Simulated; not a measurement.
input.yaml

```yaml
crystal:
  lattice:
    - [3.1337373776, 0.0, 0.0]
    - [-1.5668686888, 2.7138961778, 0.0]
    - [0.0, 0.0, 10.1916561752]
  atoms:
    - { symbol: Mg, position: [0.0, 1.0, 0.0] }
    - { symbol: Mg, position: [1.0, 1.0, 0.5] }
    - { symbol: Mg, position: [0.3333333333, 0.6666666667, 0.25] }
    - { symbol: Mg, position: [0.6666666667, 0.3333333333, 0.75] }
hamiltonian:
  xc: lda
  pseudopotentials:
    kind: paw
    paw:
      Mg: "pseudopotentials/Mg.paw"
basis:
  ecutwfc: 420
  fft_grid_basis: typed
kpoints:
  mp_grid: { grid: [15, 15, 4], shift: [0, 0, 0] }
magnetization:
  spin_polarized: false
scf:
  occupations: { method: fermi_dirac, width: 0.1 }
output:
  write_density: true
  write_potential: true
  elf: true
  volumetric_format: npy
```

Output

```
Warning: the record states the generating functional pbe (its physics header spells it `PBE`), which answers neither for hamiltonian.xc's functional nor for the lda family's — results may be inconsistent (PPs are generated against a specific XC)
Engine: dft, x86_64-unknown-linux-gnu
Pseudopotentials: kind: paw
Pseudopotential: Mg, paw, valence charge 10, recommended cutoff 420 eV (normal) 
Functional definition: SPW92
  exchange = slater_x
  correlation = pw_c
Crystal: 4 atoms, lattice volume = 86.676 Å³
Basis set: ecut = 420 eV, 1667 PW (Γ)
Bands: 24, of which v1, the nominal top of the filled ones, is band 20 counted from 1 (19 counted from 0)
Symmetry: 24 space group operations
Space group: P63/mmc (ITA 194), of the structure as read, at distance tolerance 4.4e-5 Å
k-points: 81 of 900
Non-local potential: Mg, projectors of the file, l = 0: 3, l = 1: 2, l = 2: 1
PAW form: soft (Blöchl's): semilocal exchange-correlation on the pseudo side does not see the compensation charge
PAW frozen core: Mg, regenerated for the run's functional, and the local potential with it (the file was generated under x = pbe(κ = 0.804, μ = 0.2195149727645171), c = pbe(β = 0.06672455060314922))
PAW one-centre angular grid: Mg, 110 points (default); XC on 64 Gauss nodes
Initial density: superposition of atomic densities (neutral atoms: chi_scale 0, normalization atom), corrected by the library's trained network
Initial wavefunctions: pseudopotential atomic-orbital guess
Functional: x = slater, c = lda
SCF iter   1: F=—  HF=-7606.429692 eV  |F-HF|=—  |Δ(HF+E_count)|=         —  Δρ=6.62e-3  dr2=1.31e-2  ethr=1.77e-3  ⟨swp⟩=5.8  Hψ=8910  notcnv=0
SCF iter   2: F=—  HF=-7606.414730 eV  |F-HF|=—  |Δ(HF+E_count)|=   1.50e-2  Δρ=2.47e-3  dr2=2.59e-3  ethr=3.27e-5  ⟨swp⟩=2.0  Hψ=3942  notcnv=0
SCF iter   3: F=—  HF=-7606.413867 eV  |F-HF|=—  |Δ(HF+E_count)|=   8.62e-4  Δρ=7.01e-4  dr2=4.75e-4  ethr=6.46e-6  ⟨swp⟩=2.0  Hψ=3240  notcnv=0
SCF iter   4: F=—  HF=-7606.413866 eV  |F-HF|=—  |Δ(HF+E_count)|=   1.95e-6  Δρ=1.03e-4  dr2=1.12e-5  ethr=1.19e-6  ⟨swp⟩=1.1  Hψ=1959  notcnv=0
SCF iter   5: F=—  HF=-7606.413864 eV  |F-HF|=—  |Δ(HF+E_count)|=   1.19e-6  Δρ=1.60e-5  dr2=1.24e-7  ethr=2.81e-8  ⟨swp⟩=3.0  Hψ=3634  notcnv=0
SCF iter   6: F=-7606.413864 eV  HF=-7606.413864 eV  |F-HF|=1.12e-9  |Δ(HF+E_count)|=   1.18e-7  Δρ=2.99e-6  dr2=7.33e-9  ethr=2.50e-10  ⟨swp⟩=2.7  Hψ=4629  notcnv=0
SCF 1 converged in 6 iterations: F = -7606.413864 eV  dr2 = 7.33e-9
SCF converged after 6 iterations
Free energy (F): -7606.413864 eV
Harris-Foulkes:  -7606.413864 eV  (|F-HF|=1.12e-9)
Internal energy: -7606.356420 eV  (E = F + TS)
E sigma→0 (E₀):  -7606.385142 eV
Entropy (-TS):   -0.057444 eV (-14.361 meV/atom)
Fermi energy:    5.935289 eV
--- Per-component energies (eV) ---
  E_band       = -1411.359880
  E_kinetic    = 302.293867
  E_local      = -6389.411211  (includes V_loc(G=0)·N_el)
  E_nonlocal   = 386.578185
  E_hartree    = 2275.909594
  E_xc         = -113.632483
  E_vxc        = -147.727786  (∫ρ·V_xc dr)
  E_paw        = -1085.161258  (= ΣΔE_a)
  E_vpaw       = -114.913736  (= ΣTr[D̂ρ^β])
  E_aug_tail   = 0.000001  (compensation charges beyond the density's cutoff)
  E_ewald      = -2983.535032
  E_core_change = 0.601917  (= ΣΔE_core)
  E_smearing   = -0.057444  (= −TS)
  E_closure    = 0.000000  (closes the sum)
  Σ components = -7606.413864   (vs F -7606.413864, Δ=0.00e0)
--- Band table (eV; the first three rows and the last of 81) ---
  k-point 0: bands = ["-69.3193", "-69.3186", "-69.3132", "-69.3125", "-36.7660", "-36.7483", "-36.7419", "-36.7304", "-36.7304", "-36.7290", "-36.7290", "-36.7241", "-36.7235", "-36.7235", "-36.7222", "-36.7222", "-1.2298", "0.2139", "0.2144", "4.1944", "4.6493", "11.0873", "11.0969", "17.2051"]
  k-point 1: bands = ["-69.3192", "-69.3187", "-69.3131", "-69.3126", "-36.7644", "-36.7536", "-36.7365", "-36.7302", "-36.7302", "-36.7293", "-36.7293", "-36.7257", "-36.7233", "-36.7233", "-36.7224", "-36.7224", "-1.1387", "-0.4143", "1.0150", "3.1088", "5.8893", "9.2166", "13.0886", "17.1949"]
  k-point 2: bands = ["-69.3189", "-69.3189", "-69.3128", "-69.3128", "-36.7600", "-36.7600", "-36.7301", "-36.7301", "-36.7298", "-36.7298", "-36.7298", "-36.7298", "-36.7228", "-36.7228", "-36.7228", "-36.7228", "-0.8663", "-0.8663", "1.9830", "1.9830", "7.4780", "7.4780", "15.1691", "15.1691"]
  k-point 80: bands = ["-69.3156", "-69.3156", "-69.3102", "-69.3102", "-36.7551", "-36.7551", "-36.7546", "-36.7546", "-36.7487", "-36.7487", "-36.7450", "-36.7450", "-36.7355", "-36.7355", "-36.7335", "-36.7335", "5.5388", "5.5388", "5.6397", "5.6397", "5.7639", "5.7639", "7.9451", "7.9451"]
```

Command:

```sh
dft run input.yaml --threads 2 --pin off --max-ram 5120MiB --backend cpu --events-out ev --progress --plain --runs-dir out
```

On 2 threads of Intel(R) Xeon(R) Platinum 8488C (Sapphire Rapids) (shared host) this took about 4.4 s of wall time and 8 s of CPU time.
